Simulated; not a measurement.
Structures of MoPb₃: which is lowest?

Plane-wave DFT with scalar-relativistic PAW potentials, cutoff 420 eV, Γ-centred meshes chosen by cell and gap, Gaussian smearing with energies taken to zero width. Every cell was relaxed (cell and atoms) in a run of its own, within the symmetry of its start. Functional: PBE.

Relaxed structures (starts from databases or built by putting these elements on another compound's sites):
A. Fm-3m, 4 atoms in the computed cell, a = 7.424 Å; sites (symmetry × multiplicity) Mo m-3m × 4, Pb -43m × 8 + m-3m × 4; start: built
B. Pm-3m, 4 atoms in the computed cell, a = 4.682 Å; sites (symmetry × multiplicity) Mo m-3m × 1, Pb 4/mm.m × 3; start: built

Question: Rank them by energy. Could pressure change the order?

Answer:
```tsv
structure	group	E − E(lowest) (meV/atom)	V (Å³/atom)	gap on mesh (eV)
A	Fm-3m	0.0	25.57	0.00
B	Pm-3m	38	25.66	0.00
```

A is lowest, 38 meV/atom under B. The lowest is also the densest of these, so pressure wouldn't bring one of the others in at first order. Other structures may lie lower than all of these, and vibrations aren't counted.

Spin-orbit coupling is left out, which matters for the bands of heavy elements. For Tl, Pb and Bi spin-orbit coupling shifts energies too.

Timing: of two timed runs behind this (PBE cell relaxation; inputs of 4 atoms), the shorter took 41 s of wall time and the longer 76 s, on one thread of Arm Neoverse V1 or Arm Neoverse V2. Launch command: `dft run input.yaml --threads 1 --pin off --max-ram 2560MiB --backend cpu --events-out ev --progress --plain --runs-dir out`. The hosts were shared with other jobs. The program was a development build.
